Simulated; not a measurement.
## A series in volume per atom on YHg

Results calculated with an electronic-structure code, not measured. Plane-wave density functional theory, PAW datasets, Gaussian smearing 0.05 eV: one cell in which all forces lie under 0.002 eV/angstrom; stress (xx yy zz yz xz xy) and pressure positive in compression; site moments are of spin alone; formation energy from the elements run alike, uncorrected.

Cell of the first row (space group Pm-3m, No. 221):
```
YHg
1.0
      3.6176     0.0000     0.0000
      0.0000     3.6176     0.0000
      0.0000     0.0000     3.6176
Y Hg
1 1
Direct
  0.00000 0.00000 0.00000
  0.50000 0.50000 0.50000
```

Settings of every row: paw set soft_2; functional PBEsol; spin treatment none; moment partition spheres; spin axis none; wave cutoff 420 eV; k mesh 8x8x8; SCF start atoms; lower state search light; symmetry use detected.

Atom first moment, atom hubbard u: 0 on all atoms.

Limits: formation energy without spin-orbit coupling on heavy elements.

| row | volume per atom (Å³) | pressure (GPa) | formation energy (eV per atom) | energy above relaxed cell (meV per atom) |
| --- | --- | --- | --- | --- |
| 1 | 23.671 | 3.351 | -0.5975 | 9.99 |
| 2 | 24.164 | 1.582 | -0.6051 | 2.42 |
| 3 | 24.657 | ? | ? | ? |
| 4 | 24.945 | -0.842 | -0.6068 | 0.74 |
| 5 | 25.151 | -1.413 | -0.6053 | 2.18 |
| 6 | 25.208 | -1.569 | -0.6048 | 2.71 |
| 7 | 25.644 | -2.680 | -0.599 | 8.48 |

Question: what pressure and formation energy should row 3 give?

Worked fit of pressure. Take u = (V_r/V)^(2/3) − 1 with V_r = 25.048 Å³ an atom, which is twice the finite (Eulerian) strain; such expansions in the strain, on which the Birch-Murnaghan equation of state is built, carry the rest volume and the bulk modulus. The shown rows have u = 0.03842, 0.02424, 0.00275, -0.00273, -0.00424, -0.01555. Least squares give pressure = −1.1314 + 104.262 × u + 306.51 × u² + 425 × u³ GPa; a parabola predicts inner rows, each left out in turn, worse (root mean square 0.0034 against 0.0017 GPa). The rows lie off it by 0.000, 0.000, 0.000, 0.001, -0.001, 0.000. The pressure vanishes at u = 0.0105, or V = 24.66 Å³ an atom, and there the bulk modulus at fixed shape and fractions is B = −V dP/dV = (2/3)(1 + u) dP/du = 74.7 GPa. The withheld row has u = 0.01054, so the fit gives −1.1314 + 104.262 × (0.01054) + 306.51 × (0.01054)² + 425 × (0.01054)³ = 0.002 GPa.

The calculation gave 0.001 GPa. The fit lies 0.001 GPa (76 % of the value, 0.017 % of the column's range) above it, one unit of the last digit.

Worked fit of formation energy. Take u = (V_r/V)^(2/3) − 1 with V_r = 25.048 Å³ an atom, which is twice the finite (Eulerian) strain; such expansions in the strain, on which the Birch-Murnaghan equation of state is built, carry the rest volume and the bulk modulus. The shown rows have u = 0.03842, 0.02424, 0.00275, -0.00273, -0.00424, -0.01555. Least squares give formation energy = −0.60615 − 0.2637 × u + 12.717 × u² eV per atom; a straight line predicts inner rows, each left out in turn, worse (root mean square 0.0033 against 3.8e-05 eV per atom). All shown rows lie on it to the printed digit. The withheld row has u = 0.01054, so the fit gives −0.60615 − 0.2637 × (0.01054) + 12.717 × (0.01054)² = -0.6075 eV per atom.

The calculation gave -0.6075 eV per atom. The fit meets it to the printed digit.

The other values of row 3: energy above relaxed cell 0 meV per atom.

Run times: 7 timed runs behind this (PBEsol single point; inputs of 2 atoms) took 1 to 1.6 s of wall time each (median 1 s), on 4 threads (processor not recorded). The program was a development build.
